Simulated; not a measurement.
A relaxed cell of TaSb4Au is given with its symmetry left out. The cell was found from a structure generator's guess, not taken from experiment.

These are results of an electronic-structure code, DFT PBE, scalar-relativistic, plane waves, PAW, not measurements. Cutoff 420 eV, Γ-centred mesh, Gaussian smearing, no spin polarisation.

```
CELL_PARAMETERS angstrom
4.86215 0.00000 0.00000
-2.43108 4.21075 0.00000
0.00000 0.00000 9.16826
ATOMIC_POSITIONS crystal
Ta 0.00000 0.00000 0.00000
Sb 0.33333 0.66667 0.50000
Sb 0.00000 0.00000 0.29479
Sb 0.00000 0.00000 0.70521
Sb 0.66667 0.33333 0.50000
Au 0.66667 0.33333 0.00000
```

Formation energies are uncorrected and refer to the elements' standard structures at the same level.

(1) What space group does it have?

(2) How far does it lie from the elements in energy?

(3) Is it a metal?

Answers

(1) P-6m2 (No. 187). Conventional cell: a = 4.862 Å, c = 9.168 Å. Ta is surrounded by 2 Sb at 2.70 Å and 3 Au at 2.81 Å; around Sb on a site of symmetry -6m2 lie 3 Sb at 2.81 Å and 6 Sb at 3.38 Å; Sb on a site of symmetry 3m has 1 Ta at 2.70 Å and 6 Sb at 3.38 Å; around Au lie 3 Ta at 2.81 Å; 1 more site not described.

(2) +0.80 eV/atom. A positive value: parting into the elements would lower its energy.

(3) Yes, bands cross the Fermi level on the 12×12×4 mesh.

The last run used a 12×12×4 mesh (in the run's order of axes) for its 6-atom cell and Gaussian smearing of 0.10 eV. These runs have no spin–orbit coupling, which can matter for Au, Sb and Ta. Symmetry constrained the relaxation, so the result can be a saddle point. Another cell of TaSb4Au relaxed alike, in I422, lies 0.76 eV/atom lower, so this cell isn't the stable form at this level.

Wall time of the runs with 6 atoms in the input, where recorded: PBE single point, 10 s; PBE cell relaxation (3 runs), 75 s to 4.9 min each. They ran on one thread of Arm Neoverse V2. Launch command: `dft run input.yaml --threads 1 --pin off --max-ram 2560MiB --backend cpu --events-out ev --progress --plain --runs-dir out`. The times give a sense of scale, and aren't a controlled comparison. The hosts were shared, and the program was a development build.
